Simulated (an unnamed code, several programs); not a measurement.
Ga2SbP, ordered on the wurtzite lattice (P3m1) with 4 atoms a cell, relaxed with r2SCAN in the unnamed code (plane waves, PAW): it is trigonal, P3m1 (No. 156); conventional cell a = 4.086 Å, c = 6.757 Å, 24.42 Å³ an atom. P is surrounded by 4 Ga at 2.37–2.46 Å; Sb is surrounded by 4 Ga at 2.57–2.65 Å; Ga is surrounded by 1 P at 2.37 Å and 3 Sb at 2.57 Å; Ga is surrounded by 3 P at 2.46 Å and 1 Sb at 2.65 Å. The cell was then scaled with its shape and fractional coordinates held, which makes it stiffer than a relaxed compression. All values are calculated for a non-magnetic cell, which may be hypothetical.

```csv
V (Å³/atom),E (meV/atom)
22.955,20.44
23.687,4.81
24.420,0.00
25.885,16.38
```

Q: Pass a cubic E = c₀ + c₁u + c₂u² + c₃u³, with u = V − 24.237 Å³, through these points.

A: c₀ = 0.27, c₁ = -3.112, c₂ = 8.957, c₃ = -0.6906 (meV and Å³).

Q: Where is the minimum, and what bulk modulus follows?

A: dE/du = 0 at u = +0.177, so V₀ = 24.41 Å³. B = V₀ d²E/dV² = 24.41 × (2c₂ + 6c₃u) = 24.41 × 17.179 = 419 meV/Å³, and 1 meV/Å³ is 0.16022 GPa: 67 GPa. A third-order Birch-Murnaghan fit to all five points gives 24.42 Å³ and 66 GPa.

Q: Predict the energy and the pressure at the withheld volume, 25.152 Å³.

A: With u = +0.915: E ≈ 4.39 meV and P = −dE/dV ≈ -1.85 GPa. The run gives 4.34 meV and, from its stress, -1.84 GPa.

Cost: 5 of the runs behind this (r2SCAN single point; inputs of 4 atoms) took 8.8 to 11 s of wall time each (median 9.3 s), on 2 threads of Arm Neoverse V1. Launch command: `dft run input.yaml --threads 2 --pin off --max-ram 2764MiB --backend cpu --events-out ev --progress --plain --runs-dir out`. The hosts were shared, and the unnamed code was a development build.
